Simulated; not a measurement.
Input

```yaml
crystal:
  lattice:
    - [2.8281608939, 0.0, 0.0]
    - [-1.4140804469, 2.4492591802, 0.0]
    - [0.0, 0.0, 4.2785274754]
  atoms:
    - { symbol: Mn, position: [0.3333333333, 0.6666666667, 0.25], spin: 3.709, spin_axis: [0, 0, 1] }
    - { symbol: Mn, position: [0.6666666667, 0.3333333333, 0.75], spin: -3.709, spin_axis: [0, 0, 1] }
hamiltonian:
  xc: r2scan
  pseudopotentials:
    kind: paw_fr
    paw:
      Mn: "pseudopotentials/Mn.paw"
basis:
  ecutwfc: 500
  fft_grid_basis: typed
kpoints:
  mp_grid: { grid: [13, 13, 8], shift: [0, 0, 0] }
magnetization:
  noncollinear: true
  spin_orbit: true
scf:
  occupations: { method: fermi_dirac, width: 0.05 }
output:
  write_density: true
  write_potential: true
  elf: true
  volumetric_format: npy
```

and its output:

```
Engine: dft, x86_64-unknown-linux-gnu
Pseudopotentials: kind: paw_fr
Pseudopotential: Mn, paw_fr, valence charge 15, recommended cutoff 500 eV (meta_gga) 
Functional definition: r2SCAN
  parameter k0 = 0.174
  parameter k1 = 0.065
  parameter a1 = 4.9479
  exchange = r2scan_x(k0 = k0, k1 = k1, a1 = a1)
  correlation = r2scan_c
Crystal: 2 atoms, lattice volume = 29.637 Å³
Basis set: ecut = 500 eV, 735 PW (Γ), exchange–correlation on 96×96×128 points (64 copies of the dense FFT grid, shifted against one another)
Bands: 38, of which v1, the nominal top of the filled ones, is band 30 counted from 1 (29 counted from 0)
Symmetry: 12 space group operations + 12 with time reversal
Magnetic group: BNS 194.266 (UNI 1496), of the structure as read, at distance tolerance 3.1e-5 Å
k-points: 175 of 1352
Projection manifold: j_resolved (fully-relativistic pseudo-atomic orbitals)
Non-local potential: Mn, projectors of the file, l = 0: 3, l = 1: 4, l = 2: 6, l = 3: 2
PAW form: soft (Blöchl's): semilocal exchange-correlation on the pseudo side does not see the compensation charge
PAW frozen core: Mn, regenerated for the run's functional (the file was generated under x = pbe(κ = 0.804, μ = 0.2195149727645171), c = pbe(β = 0.06672455060314922))
PAW one-centre angular grid: Mn, 590 points (default); XC on 224 Gauss nodes
Initial density: superposition of atomic densities (chi_scale 0.1, normalization cell)
Starting moments: Σ|m| = 7.418 μB on 2 of 2 sites
Initial wavefunctions: pseudopotential atomic-orbital guess
Functional: x = r2scan, c = r2scan; τ floored in thin density (d = 2e-4 eV/Å³)
iter 1 solved again at ethr=4.50e-4 eV; its pass at ethr=3.10e-3 eV (dr2=1.35e-1 eV) is discarded
SCF iter   1: F=—  HF=-7804.306131 eV  |F-HF|=—  |Δ(HF+E_count)|=         —  Δρ=4.02e-2  dr2=1.42e-1  dr2_τ=3.43e-2  dr2_m=1.10e-1  ethr=4.50e-4  |M|=1.38e-15 ∫|m|=7.28e0 μB  |m|>n=0.0e0 m-floor=0.0e0 τ_xc=1.2e-31  β_m=1.00  ⟨swp⟩=1.0  Hψ=42960  notcnv=0
SCF iter   2: F=—  HF=-7805.022630 eV  |F-HF|=—  |Δ(HF+E_count)|=   7.16e-1  Δρ=1.95e-2  dr2=6.77e-2  dr2_τ=1.02e-3  dr2_m=2.60e-2  ethr=4.50e-4  |M|=1.90e-16 ∫|m|=7.53e0 μB  |m|>n=0.0e0 m-floor=0.0e0 τ_xc=2.5e-3  β_m=1.00  ⟨swp⟩=3.0  Hψ=13797  notcnv=0  defer=2  κ⁻¹=1.0e0(r=1)
SCF iter   3: F=—  HF=-7805.143973 eV  |F-HF|=—  |Δ(HF+E_count)|=   1.21e-1  Δρ=1.15e-2  dr2=2.25e-2  dr2_τ=2.92e-4  dr2_m=5.10e-3  ethr=2.26e-4  |M|=4.67e-16 ∫|m|=7.64e0 μB  |m|>n=0.0e0 m-floor=0.0e0 τ_xc=2.7e-3  β_m=1.00  ⟨swp⟩=2.9  Hψ=12847  notcnv=0  defer=32  κ⁻¹=9.8e-2(r=2)
SCF iter   4: F=—  HF=-7805.260791 eV  |F-HF|=—  |Δ(HF+E_count)|=   1.17e-1  Δρ=4.25e-3  dr2=7.93e-4  dr2_τ=4.30e-5  dr2_m=1.23e-3  ethr=7.50e-5  |M|=1.95e-15 ∫|m|=7.71e0 μB  |m|>n=0.0e0 m-floor=0.0e0 τ_xc=2.7e-3  β_m=1.00  ⟨swp⟩=2.3  Hψ=13409  notcnv=0  defer=32  κ⁻¹=8.1e-4(r=3)
...
SCF iter  16: F=—  HF=-7805.441690 eV  |F-HF|=—  |Δ(HF+E_count)|=   4.48e-6  Δρ=5.27e-6  dr2=8.81e-10  dr2_τ=1.36e-10  dr2_m=1.89e-9  ethr=1.09e-11  |M|=3.64e-16 ∫|m|=7.84e0 μB  |m|>n=0.0e0 m-floor=0.0e0 τ_xc=2.1e-3  β_m=0.30  ⟨swp⟩=5.0  Hψ=23953  notcnv=0  κ⁻¹=2.1e-6(r=8)
SCF iter  17: F=—  HF=-7805.441692 eV  |F-HF|=—  |Δ(HF+E_count)|=   1.97e-6  Δρ=1.86e-6  dr2=1.10e-10  dr2_τ=2.95e-11  dr2_m=2.36e-10  ethr=2.94e-12  |M|=3.57e-18 ∫|m|=7.84e0 μB  |m|>n=0.0e0 m-floor=0.0e0 τ_xc=2.1e-3  β_m=0.30  ⟨swp⟩=5.0  Hψ=24820  notcnv=0  κ⁻¹=8.9e-8(r=8)
SCF iter  18: F=-7805.441692 eV  HF=-7805.441692 eV  |F-HF|=3.95e-8  |Δ(HF+E_count)|=   1.70e-7  Δρ=1.69e-6  dr2=6.91e-12  dr2_τ=5.11e-12  dr2_m=1.94e-10  ethr=1.00e-12  |M|=1.29e-17 ∫|m|=7.84e0 μB  |m|>n=0.0e0 m-floor=0.0e0 τ_xc=2.1e-3  ⟨swp⟩=4.1  Hψ=19358  notcnv=0
SCF 1 converged in 18 iterations: F = -7805.441692 eV  dr2 = 6.91e-12
SCF converged after 18 iterations
Stability not checked: this state was not tested for a lower state beside it, because the mixer in use, unlike msr1, does not test its closes by its own steps (another_mixer; see scf.mixing.algorithm and scf.lower_state_search)
Magnetization: |M| = 0.0000 μB,  M = (+0.0000, -0.0000, +0.0000) μB
Absolute magnetization: 7.8375 μB (∫|m|, with the PAW one-centre terms)
  site 0: m = (+0.0000, -0.0000, +3.7057) μB, |m| = 3.7057 μB  (R = 1.11 Å)
  site 1: m = (+0.0000, -0.0000, -3.7057) μB, |m| = 3.7057 μB  (R = 1.11 Å)
Free energy (F): -7805.441692 eV
Harris-Foulkes:  -7805.441692 eV  (|F-HF|=3.95e-8)
Internal energy: -7805.432101 eV  (E = F + TS)
E sigma→0 (E₀):  -7805.436896 eV
Entropy (-TS):   -0.009591 eV (-4.796 meV/atom)
Fermi energy:    14.887558 eV
--- Per-component energies (eV) ---
  E_band       = -527.844441
  E_kinetic    = 600.686246
  E_local      = -3817.576208  (includes V_loc(G=0)·N_el)
  E_nonlocal   = 495.356907
  E_hartree    = 1563.485871
  E_xc         = -216.926730
  E_vxc        = -319.517404  (∫ρ·V_xc dr)
  E_paw        = -2623.183745  (= ΣΔE_a)
  E_vpaw       = -635.875217  (= ΣTr[D̂ρ^β])
  E_aug_tail   = -0.000009  (compensation charges beyond the density's cutoff)
  E_vtau       = 22.109167  (kinetic-family band-sum trace: ∫τ·v_τ [+ j·A + Jᵃ·Aᵃ] dr)
  E_ewald      = -3806.708503
  E_core_change = -0.565930  (= ΣΔE_core)
  E_smearing   = -0.009591  (= −TS)
  E_closure    = 0.000000  (closes the sum)
  Σ components = -7805.441692   (vs F -7805.441692, Δ=0.00e0)
--- Band table (eV; the first three rows and the last of 175) ---
  k-point 0: bands = ["-70.1265", "-70.1265", "-64.9950", "-64.9950", "-38.0312", "-38.0312", "-37.6404", "-37.6404", "-37.1177", "-37.1177", "-32.6772", "-32.6772", "-32.5437", "-32.5437", "-31.9098", "-31.9098", "6.2912", "6.2912", "9.9868", "9.9868", "11.5077", "11.5077", "11.6009", "11.6009", "12.3497", "12.3497", "12.4005", "12.4005", "14.4864", "14.4864", "14.7535", "14.7535", "16.2045", "16.2045", "16.2878", "16.2878", "17.1699", "17.1699"]
  k-point 1: bands = ["-70.1264", "-70.1264", "-64.9951", "-64.9951", "-38.0311", "-38.0311", "-37.6399", "-37.6399", "-37.1177", "-37.1177", "-32.6764", "-32.6764", "-32.5456", "-32.5456", "-31.9098", "-31.9098", "6.4392", "6.4392", "9.9627", "9.9627", "11.4999", "11.4999", "11.5926", "11.5926", "12.3445", "12.3445", "12.3946", "12.3946", "13.5521", "13.5521", "15.2608", "15.2608", "16.2277", "16.2277", "16.3098", "16.3098", "17.1720", "17.1720"]
  k-point 2: bands = ["-70.1264", "-70.1264", "-64.9952", "-64.9952", "-38.0307", "-38.0307", "-37.6388", "-37.6388", "-37.1176", "-37.1176", "-32.6744", "-32.6744", "-32.5502", "-32.5502", "-31.9099", "-31.9099", "6.8708", "6.8708", "9.8315", "9.8315", "11.4824", "11.4824", "11.5742", "11.5742", "12.3287", "12.3287", "12.3786", "12.3786", "12.3852", "12.3852", "15.5060", "15.5060", "16.2903", "16.2903", "16.3705", "16.3705", "17.1698", "17.1698"]
  k-point 174: bands = ["-70.1055", "-70.1055", "-64.9710", "-64.9710", "-38.1285", "-38.1285", "-37.6188", "-37.6188", "-37.2233", "-37.2233", "-32.7850", "-32.7850", "-32.5274", "-32.5274", "-32.0386", "-32.0386", "10.8037", "10.8037", "10.9364", "10.9364", "11.1932", "11.1932", "11.3593", "11.3593", "11.4881", "11.4881", "13.8587", "13.8587", "14.7095", "14.7095", "15.3001", "15.3001", "15.7581", "15.7581", "17.3201", "17.3201", "18.3830", "18.3830"]
```

Command:

```sh
dft run input.yaml --threads 1 --pin off --max-ram 3584MiB --backend cpu --events-out ev --progress --plain --runs-dir out
```

On 1 thread of Intel(R) Xeon(R) Platinum 8259CL CPU @ 2.50GHz (Skylake/Cascade Lake) (shared host) this took about 290 s of wall time and 280 s of CPU time.
